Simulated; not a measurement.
**Ti3AlC2: reading a single point**

```
CELL_PARAMETERS angstrom
3.07130 0.00000 0.00000
-1.52906 -2.62143 0.00000
0.00000 0.00000 27.90989
ATOMIC_POSITIONS crystal
Ti 0.00812 0.06935 0.20280
Ti 0.03747 0.17283 0.54270
C 0.71879 0.56063 0.57644
C 0.31490 0.81635 0.25463
C 0.58010 0.27574 0.15917
C 0.42354 0.82928 0.48332
Ti 0.57900 0.43942 0.29283
Ti 0.38201 0.92050 0.61968
Ti 0.74609 0.50594 0.45038
Ti 0.36672 0.67052 0.11665
Al 0.97978 0.19128 0.36119
Al 0.04391 0.08666 0.04003
```

Method: RPBE, no spin polarisation; PAW, plane waves to 420 eV, 7×7×1 (shifted by 0.5, 0.5, 0 steps) mesh, fermi-dirac occupations (width 0.1 eV), atoms fixed.

Is it stable against the elements?

-0.31 eV an atom against the elements' usual phases (free molecules for gases, crystals otherwise, with no correction for O₂ or N₂), so it is bound against them; other compounds may still compete. Relaxing would lower it.

What do density and ELF say about some of the short contacts?

Ti–C at 1.86 Å: least valence density 0.94 e/Å³ and ELF 0.38 there. Both are smooth PAW fields, read partly inside the augmentation spheres.

Metal or insulator?

It is a metal, with about 6.1 states/eV a cell as the mean within 0.25 eV of the Fermi level, mostly Ti d (75 %).

Which atom feels the largest force, and which way?

The largest is on Ti2: 6.25 eV/Å, components (-0.12, -2.70, -5.64). It makes 146° with the line to a nearest neighbour, C3 at 1.86 Å, pointing away from it.

Origin: a slab in vacuum, so it need not be a known compound. Caveats: the exchange-correlation potential is rough where the density is thin; the k mesh is coarse if the cell is a metal; atoms or cell far from equilibrium; forces of this functional can be a tenth off on these datasets; stress is the mean over slab and vacuum.

Cost: the run behind this (12 atoms in its input) took 34 s of wall time on 2 threads (processor not recorded). The program was a development build.
